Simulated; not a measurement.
**ZrSe2 in the CdI2-type structure**

Method: r²SCAN, scalar-relativistic; no spin polarisation; PAW, 500 eV, 10×10×6 k-mesh, Gaussian smearing of 0.05 eV. The datasets are the program's generated set soft_2.

```yaml
crystal:
  lattice:
    - [3.80878, 0.00000, 0.00000]
    - [-1.90439, 3.29850, 0.00000]
    - [0.00000, 0.00000, 6.39708]
  atoms:
    - { symbol: Zr, position: [0.00000, 0.00000, 0.00000] }
    - { symbol: Se, position: [0.33333, 0.66667, 0.24418] }
    - { symbol: Se, position: [0.66667, 0.33333, 0.75582] }
```

The compound is reported in the structure type of the start.

At this volume the pressure is 0.03 GPa.

Elastic constants come from the stress of slightly strained cells with relaxed atoms, in GPa, Voigt order xx, yy, zz, yz, xz, xy in the Cartesian frame of the vectors above.

```
111.2  22.5   4.4  -1.6   0.0   0.0
 22.5 111.2   4.4   1.6   0.0   0.0
  4.4   4.4  19.9   0.0   0.0   0.0
 -1.6   1.6   0.0   6.1   0.0   0.0
  0.0   0.0   0.0   0.0   6.1  -1.6
  0.0   0.0   0.0   0.0  -1.6  44.4
```

**Question.** Work out the Voigt, Reuss and Hill moduli.

**Answer.** Voigt: K = (C11 + C22 + C33 + 2(C12 + C13 + C23))/9 = 34 GPa, G = (C11 + C22 + C33 − C12 − C13 − C23 + 3(C44 + C55 + C66))/15 = 25 GPa. Reuss, from the compliances S = C⁻¹: K = 16.8 GPa, G = 11.0 GPa. Hill means: K = 25 GPa, G = 18.2 GPa.

**Question.** And Young's modulus, Poisson's ratio, Pugh's ratio and the anisotropy?

**Answer.** E = 9KG/(3K + G) = 44 GPa, ν = (3K − 2G)/(6K + 2G) = 0.21, K/G = 1.39 (under the 1.75 that Pugh's rule, made for metals, takes as the line between brittle and ductile), universal anisotropy index 5G_V/G_R + K_V/K_R − 6 = 7.5. The eigenvalues of C are 6.0, 6.0, 19.6, 44, 89, 134 GPa, all positive.

Voigt's and Reuss's shear moduli differ by over a factor of two, so their mean gives no reliable sound velocity or Debye temperature.

Cost: 61 s on 4 threads of AMD EPYC 9R45 96-Core Processor (Zen 5), with other jobs on the host, peak memory 0.97 GiB.

The structure is built of weakly bound layers, and this functional has no dispersion term, so their spacing and all that hangs on it (volume, the soft elastic constants, low modes, dielectric constants) are poorly given.
